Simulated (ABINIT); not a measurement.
# AlRu (P4/mmm) in ABINIT: reference runs

Aim: a first look at AlRu with PBE, on the cell as given.

Program: ABINIT 10.8.3 (patched build). These are calculated values, not measurements. Logs are shortened: lines on timing, memory, paths and dates and some standing lists are left out, and cuts for length are marked. The log counts tension as positive stress, the text compression.

## 1. The crystal as given

The structure is tetragonal, space group P4/mmm (No. 123). Conventional cell: a = 2.851 Å, b = 2.851 Å, c = 3.866 Å, α = 90.00°, β = 90.00°, γ = 90.00°. Al (site symmetry 4/mmm) has 8 Ru at 2.79 Å and 4 Al at 2.85 Å as nearest neighbours. Ru (site symmetry 4/mmm) is surrounded by 8 Al at 2.79 Å and 4 Ru at 2.85 Å.

The cell was built by a generator and needn't be a form met in nature.

## 2. Single point, PBE

Contents of run.abi:

```
pp_dirpath "./"
pseudos "Al.GGA_PBE-JTH.xml, Ru.GGA_PBE-JTH.xml"

structure "poscar:POSCAR"
natom 2

ecut 408.170794 eV
pawecutdg 30.0
pawxcdev 0

kptopt 1
ngkpt 9 9 7
nshiftk 1
shiftk 0.0 0.0 0.0

ixc 11

nband 14
occopt 3
tsmear 0.05 eV

nstep 100
tolvrs 1.0e-9

iomode 3
prtwf 0
prteig 0
prtebands 0
enunit 2
prtden 1
prtvha 1
prtvclmb 1
prtpot 1
```

Contents of POSCAR:

```
AlRu
1.0
    2.8507109300      0.0000000000      0.0000000000
    0.0000000000      2.8507109300      0.0000000000
    0.0000000000      0.0000000000      3.8660285800
Al Ru
1 1
Direct
    0.5000000000      0.5000000000      0.5000000000  Al
    0.0000000000      0.0000000000      0.0000000000  Ru
```

Potentials or basis: JTH PAW PBE v2.0.

Command:

```console
$ abinit run.abi > log 2>&1
```

run.abo:

```text
.Version 10.8.3 of ABINIT
 Symmetries : space group P4/m m m (#123); Bravais tP (primitive tetrag.)
================================================================================
 Values of the parameters that define the memory need of the present run
     intxc =       0    ionmov =       0      iscf =      17    lmnmax =      18
     lnmax =       6     mgfft =      27  mpssoang =       3    mqgrid =    3001
     natom =       2  nloc_mem =       2    nspden =       1   nspinor =       1
    nsppol =       1      nsym =      16    n1xccc =       1    ntypat =       2
    occopt =       3   xclevel =       2
       mpw =         604          nfft =       10800          nkpt =          60
 PAW method is used; the additional fine FFT grid is defined by:
   mgfftf=        40    nfftf =     36000
================================================================================
================================================================================

--------------------------------------------------------------------------------
------------- Echo of variables that govern the present computation ------------
--------------------------------------------------------------------------------
 -outvars: echo values of preprocessed input variables --------
            acell      1.0000000000E+00  1.0000000000E+00  1.0000000000E+00 Bohr
              amu      2.69815390E+01  1.01070000E+02
             ecut      1.50000000E+01 Hartree
           enunit           2
                       outvar_i_n : Printing only first  50 k-points.
              ixc          11
                       outvar_i_n : Printing only first  50 k-points.
         kptrlatt        9    0    0      0    9    0      0    0    7
          kptrlen      4.84835663E+01
            natom           2
            nband          14
            ngfft          20      20      27
          ngfftdg          30      30      40
             nkpt          60
            nstep         100
             nsym          16
           ntypat           2
                       prtocc : prtvol=0, do not print more k-points.
           occopt           3
        pawecutdg      3.00000000E+01 Hartree
         pawxcdev           0
        prtebands           0
           prteig           0
           prtpot           1
         prtvclmb           1
           prtvha           1
            prtwf           0
            rprim      5.3870629218E+00  0.0000000000E+00  0.0000000000E+00
                       0.0000000000E+00  5.3870629218E+00  0.0000000000E+00
                       0.0000000000E+00  0.0000000000E+00  7.3057352111E+00
          spgroup         123
           tolvrs      1.00000000E-09
           tsmear      1.83746611E-03 Hartree
            typat      1  2
           useylm           1
                       outvars : Printing only first  50 k-points.
           xangst      1.4253554650E+00  1.4253554650E+00  1.9330142900E+00
                       0.0000000000E+00  0.0000000000E+00  0.0000000000E+00
            xcart      2.6935314609E+00  2.6935314609E+00  3.6528676056E+00
[... 148 lines left out ...]
    2     -0.00000000000000    -0.00000000000000    -0.00000000000000
 frms,max,avg= 0.0000000E+00 0.0000000E+00   0.000E+00  0.000E+00  0.000E+00 h/b

 cartesian forces (eV/Angstrom) at end:
    1     -0.00000000000000    -0.00000000000000    -0.00000000000000
    2     -0.00000000000000    -0.00000000000000    -0.00000000000000
 frms,max,avg= 0.0000000E+00 0.0000000E+00   0.000E+00  0.000E+00  0.000E+00 e/A
 length scales=  1.000000000000  1.000000000000  1.000000000000 bohr
              =  0.529177210544  0.529177210544  0.529177210544 angstroms
 Fermi (or HOMO) energy (hartree) =   0.36764   Average Vxc (hartree)=  -0.41299
 Eigenvalues (hartree) for nkpt=  60  k points:
 kpt#   1, nband= 14, wtk=  0.00176, kpt=  0.0000  0.0000  0.0000 (reduced coord)
  -2.27785   -1.17424   -1.17054   -1.17054    0.03130    0.24398    0.25061    0.36567
   0.36567    0.38984    0.40203    0.61569    0.66476    0.66476
      occupation numbers for kpt#   1
   2.00000    2.00000    2.00000    2.00000    2.00000    2.00000    2.00000    1.48866
   1.48866    0.00001    0.00000    0.00000    0.00000    0.00000
 prteigrs : prtvol=0 or 1, do not print more k-points.

 Fermi (or HOMO) energy (eV) =  10.00390   Average Vxc (eV)= -11.23790
 Eigenvalues (   eV  ) for nkpt=  60  k points:
 kpt#   1, nband= 14, wtk=  0.00176, kpt=  0.0000  0.0000  0.0000 (reduced coord)
 -61.98334  -31.95265  -31.85204  -31.85204    0.85180    6.63897    6.81957    9.95047
   9.95047   10.60822   10.93968   16.75377   18.08909   18.08909
 prteigrs : prtvol=0 or 1, do not print more k-points.

--- !EnergyTerms
iteration_state     : {dtset: 1, }
comment             : Components of total free energy in Hartree
kinetic             :  1.24159617461242E+01
hartree             :  2.56295865484412E+01
xc                  : -4.91813342584349E+00
Ewald energy        : -6.81692460988345E+01
psp_core            :  2.55467705862785E+00
local_psp           : -7.24332022594647E+01
PAW spherical_terms :  7.10486476739839E+00
internal            : -9.78154916635511E+01
'-kT*entropy'       : -8.59821794061609E-04
total_energy        : -9.78163514853451E+01
total_energy_eV     : -2.66171852144036E+03
...

--- !EnergyTermsDC
iteration_state     : {dtset: 1, }
comment             : '"Double-counting" decomposition of free energy'
band_energy         : -8.62350715325273E+00
Ewald energy        : -6.81692460988345E+01
psp_core            :  2.55467705862785E+00
xc_dc               : -2.44272804330558E+01
PAW spherical_terms :  8.49864032904513E-01
internal            : -9.78154925936107E+01
'-kT*entropy'       : -8.59821794061609E-04
total_energy_dc     : -9.78163524154048E+01
total_energy_dc_eV  : -2.66171854674858E+03
...

--- !EnergyTermsWithPAWCore
iteration_state     : {dtset: 1, }
comment             : 'Components of total free energy, including PAW core contributions'
Total energy        : -4.77393115093587E+03
Total energy DC     : -4.77393115186593E+03
Total energy (eV)   : -1.29905284459836E+05
Total energy DC (eV): -1.29905284485145E+05
...

 Cartesian components of stress tensor (hartree/bohr^3)
  sigma(1 1)=  4.43255752E-04  sigma(3 2)=  0.00000000E+00
  sigma(2 2)=  4.43255752E-04  sigma(3 1)=  0.00000000E+00
  sigma(3 3)=  8.56260948E-04  sigma(2 1)=  0.00000000E+00

-Cartesian components of stress tensor (GPa)         [Pressure= -1.7091E+01 GPa]
- sigma(1 1)=  1.30410345E+01  sigma(3 2)=  0.00000000E+00
- sigma(2 2)=  1.30410345E+01  sigma(3 1)=  0.00000000E+00
- sigma(3 3)=  2.51920668E+01  sigma(2 1)=  0.00000000E+00

== END DATASET(S) ==============================================================
================================================================================

 -outvars: echo values of variables after computation  --------
            acell      1.0000000000E+00  1.0000000000E+00  1.0000000000E+00 Bohr
           etotal     -9.7816352415E+01
            fcart     -0.0000000000E+00 -0.0000000000E+00 -0.0000000000E+00
                      -0.0000000000E+00 -0.0000000000E+00 -0.0000000000E+00
            rprim      5.3870629218E+00  0.0000000000E+00  0.0000000000E+00
                       0.0000000000E+00  5.3870629218E+00  0.0000000000E+00
                       0.0000000000E+00  0.0000000000E+00  7.3057352111E+00
           strten      4.4325575187E-04  4.4325575187E-04  8.5626094797E-04
                       0.0000000000E+00  0.0000000000E+00  0.0000000000E+00
           xangst      1.4253554650E+00  1.4253554650E+00  1.9330142900E+00
                       0.0000000000E+00  0.0000000000E+00  0.0000000000E+00
             xred      5.0000000000E-01  5.0000000000E-01  5.0000000000E-01
                       0.0000000000E+00  0.0000000000E+00  0.0000000000E+00
 Calculation completed.
```

Run time: 17 s. Hardware: 1 thread of Arm Neoverse V1, shared host; peak memory 0.11 GiB.

Results:

- Free energy: -2661.7185 eV
- Pressure: -17.1 GPa
- Band gap on the k mesh: none (metal or under the smearing width)
- Valence electrons inside the program's atomic spheres: Al 0.72; Ru 13.66

Caveat: so large a pressure means that the cell lies far from this level's equilibrium, or that cutoff or potentials fall short.
